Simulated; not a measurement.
**6 guesses for LaF5 and where they end**

The calculation used an electronic-structure code, DFT PBE, scalar-relativistic, plane waves, PAW. Settings: cutoff 420 eV, Γ-centred meshes spaced at most about 0.3 Å⁻¹, and about 0.25 Å⁻¹ or finer for metals (2π included), Gaussian smearing. No spin polarisation in the final relaxations.

Each guess was relaxed in cell and atoms at zero pressure, within the symmetry of its start. Temperature and zero-point effects are left out. Coordination counts F atoms around La (those within 1.25 times the shortest such distance or 1.15 times the sum of covalent radii, 1.27 where that leaves under three).

```csv
guess,made from,start group,V start (Å³/atom),end group,V end (Å³/atom),coordination at the end,gap on mesh (eV),E over the lowest end (meV/atom)
1,ErCu5 type,F-43m,14.4,?,?,?,?,?
2,random cell,P-6m2,16.3,P-6m2,16.5,La 8,0,0
3,random cell,P4/mmm,16.9,P4/mmm,18.9,La 8,0,705
4,random cell,Cmmm,14.5,Cmmm,33.6,La 4,0,316
5,random cell,P4mm,15.7,P4/mmm,32.0,La 6,0,4
6,PrNi5 type,P6/mmm,15.3,P6/mmm,13.3,La 6,0,51
```

Guess 1 as it starts:

```xyz
6
Lattice="0.0000 3.5083 3.5083 3.5083 0.0000 3.5083 3.5083 3.5083 0.0000" Properties=species:S:1:pos:R:3 pbc="T T T"
La    0.0000    0.0000    0.0000
F     4.3853    2.6312    2.6312
F     4.3853    4.3853    4.3853
F     2.6312    4.3853    2.6312
F     2.6312    2.6312    4.3853
F     1.7541    1.7541    1.7541
```

**Question.** Fill in the missing row: what does this guess relax into, and where does it rank?

**Answer.** It ends in space group F-43m (No. 216), with a = 6.521 Å, 11.6 Å³/atom and no gap. It lies 76 meV/atom over the lowest end, above guess 6 and below guess 4. Counting F atoms around La, this end has La 16 and the lowest (guess 2) has La 8.

```
La F
1.0
     0.00000    3.26039    3.26039
     3.26039    0.00000    3.26039
     3.26039    3.26039    0.00000
La F
1 5
Direct
  0.00000 0.00000 0.00000
  0.62572 0.62572 0.62572
  0.12285 0.62572 0.62572
  0.62572 0.62572 0.12285
  0.62572 0.12285 0.62572
  0.25000 0.25000 0.25000
```

The zero of energy is the elements' standard structures at the same level (F₂ as a molecule); no fitted shifts are applied.

**Question.** Is the lowest end bound against the elements?

**Answer.** Yes: its formation energy is −2.38 eV/atom. It lies below the elements, which doesn't yet make it stable against other compounds or structures.

The k mesh leaves some 4 meV/atom of noise in the energy of each metallic cell. Weakly bound directions are ill-defined at this level, which has no dispersion term (Cmmm, P4/mmm at 18.9 Å³/atom), and this can change margins and order among such cells. A magnetic state wasn't ruled out in cells without spin, among them P-6m2, F-43m, Cmmm, P4/mmm at 18.9 Å³/atom. Cells relaxed within their symmetry can be saddle points. A lower structure may well exist outside this small set. Some types were kept out of the candidates beforehand, so the set may lack a known form.

Time and hardware: 6 of the runs behind this (PBE cell relaxation; inputs of 6 atoms) took 52 s to 3 min of wall time each (median 1.9 min), on one thread of Intel Xeon at 2.5 GHz (Skylake/Cascade Lake). Launch command: `dft run input.yaml --threads 1 --pin off --max-ram 2560MiB --backend cpu --events-out ev --progress --plain --runs-dir out`. The hosts were shared, so the times are rough. The program was a development build.
